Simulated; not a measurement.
Input

```yaml
crystal:
  lattice:
    - [4.1261809374, 0.0, 0.0]
    - [-2.0630904687, 3.5733775124, 0.0]
    - [0.0, 0.0, 2.4784238216]
  atoms:
    - { symbol: Cu, position: [0.0, 0.0, 0.0] }
    - { symbol: Cu, position: [0.3333333333, 0.6666666667, 0.5] }
    - { symbol: Cu, position: [0.6666666667, 0.3333333333, 0.5] }
hamiltonian:
  xc: pbe
  pseudopotentials:
    kind: paw
    paw:
      Cu: "pseudopotentials/Cu.paw"
basis:
  ecutwfc: 420
  fft_grid_basis: typed
kpoints:
  mp_grid: { grid: [12, 12, 17], shift: [0, 0, 0] }
magnetization:
  spin_polarized: false
scf:
  occupations: { method: fermi_dirac, width: 0.1 }
```

Terminal output

```
Engine: dft, x86_64-unknown-linux-gnu
Pseudopotentials: kind: paw
Pseudopotential: Cu, paw, valence charge 19, recommended cutoff 420 eV (normal) 
Functional definition: PBE
  parameter kappa = 0.804
  parameter beta = 0.06672455060314922
  exchange = pbe_x(kappa = kappa, mu = beta*pi^2/3)
  correlation = pbe_c(beta = beta)
Crystal: 3 atoms, lattice volume = 36.543 Å³
Basis set: ecut = 420 eV, 693 PW (Γ)
Bands: 33, of which v1, the nominal top of the filled ones, is band 29 counted from 1 (28 counted from 0)
Symmetry: 24 space group operations
Space group: P6/mmm (ITA 191), of the structure as read, at distance tolerance 3.3e-5 Å
k-points: 171 of 2448
Non-local potential: Cu, projectors of the file, l = 0: 3, l = 1: 2, l = 2: 3, l = 3: 1
PAW form: soft (Blöchl's): semilocal exchange-correlation on the pseudo side does not see the compensation charge
PAW one-centre angular grid: Cu, 590 points (default); XC on 64 Gauss nodes
Initial density: superposition of atomic densities (neutral atoms: chi_scale 0, normalization atom), corrected by the library's trained network
Initial wavefunctions: pseudopotential atomic-orbital guess
Functional: x = pbe(κ = 0.804, μ = 0.2195149727645171), c = pbe(β = 0.06672455060314922)
SCF iter   1: F=—  HF=-19875.305072 eV  |F-HF|=—  |Δ(HF+E_count)|=         —  Δρ=2.33e-3  dr2=1.38e-3  ethr=1.77e-3  ⟨swp⟩=5.0  Hψ=18172  notcnv=0
SCF iter   2: F=—  HF=-19875.305476 eV  |F-HF|=—  |Δ(HF+E_count)|=   4.04e-4  Δρ=1.30e-3  dr2=5.04e-4  ethr=2.43e-6  ⟨swp⟩=2.1  Hψ=11242  notcnv=0
SCF iter   3: F=—  HF=-19875.305518 eV  |F-HF|=—  |Δ(HF+E_count)|=   4.17e-5  Δρ=6.01e-4  dr2=7.00e-5  ethr=8.85e-7  ⟨swp⟩=2.0  Hψ=8268  notcnv=0
SCF iter   4: F=—  HF=-19875.305501 eV  |F-HF|=—  |Δ(HF+E_count)|=   1.75e-5  Δρ=7.53e-5  dr2=1.18e-6  ethr=1.23e-7  ⟨swp⟩=2.0  Hψ=8440  notcnv=0
SCF iter   5: F=—  HF=-19875.305501 eV  |F-HF|=—  |Δ(HF+E_count)|=   6.23e-8  Δρ=1.93e-5  dr2=2.38e-8  ethr=2.07e-9  ⟨swp⟩=2.3  Hψ=8480  notcnv=0
SCF iter   6: F=-19875.305501 eV  HF=-19875.305501 eV  |F-HF|=2.43e-8  |Δ(HF+E_count)|=   7.39e-8  Δρ=7.01e-6  dr2=9.66e-9  ethr=4.18e-11  ⟨swp⟩=3.2  Hψ=16350  notcnv=0
SCF 1 converged in 6 iterations: F = -19875.305501 eV  dr2 = 9.66e-9
SCF converged after 6 iterations
Free energy (F): -19875.305501 eV
Harris-Foulkes:  -19875.305501 eV  (|F-HF|=2.43e-8)
Internal energy: -19875.274988 eV  (E = F + TS)
E sigma→0 (E₀):  -19875.290244 eV
Entropy (-TS):   -0.030513 eV (-10.171 meV/atom)
Fermi energy:    16.115941 eV
--- Per-component energies (eV) ---
  E_band       = -1110.881222
  E_kinetic    = 899.236537
  E_local      = -12352.201063  (includes V_loc(G=0)·N_el)
  E_nonlocal   = 1171.249897
  E_hartree    = 5437.586079
  E_xc         = -268.017971
  E_vxc        = -345.825036  (∫ρ·V_xc dr)
  E_paw        = -4990.241571  (= ΣΔE_a)
  E_vpaw       = -1358.506274  (= ΣTr[D̂ρ^β])
  E_aug_tail   = 0.000935  (compensation charges beyond the density's cutoff)
  E_ewald      = -9772.887832
  E_smearing   = -0.030513  (= −TS)
  E_closure    = 0.000000  (closes the sum)
  Σ components = -19875.305501   (vs F -19875.305501, Δ=0.00e0)
```

The run behind this (3 atoms in its input) took 13 s of wall time on one thread (processor not recorded). The program was a development build.
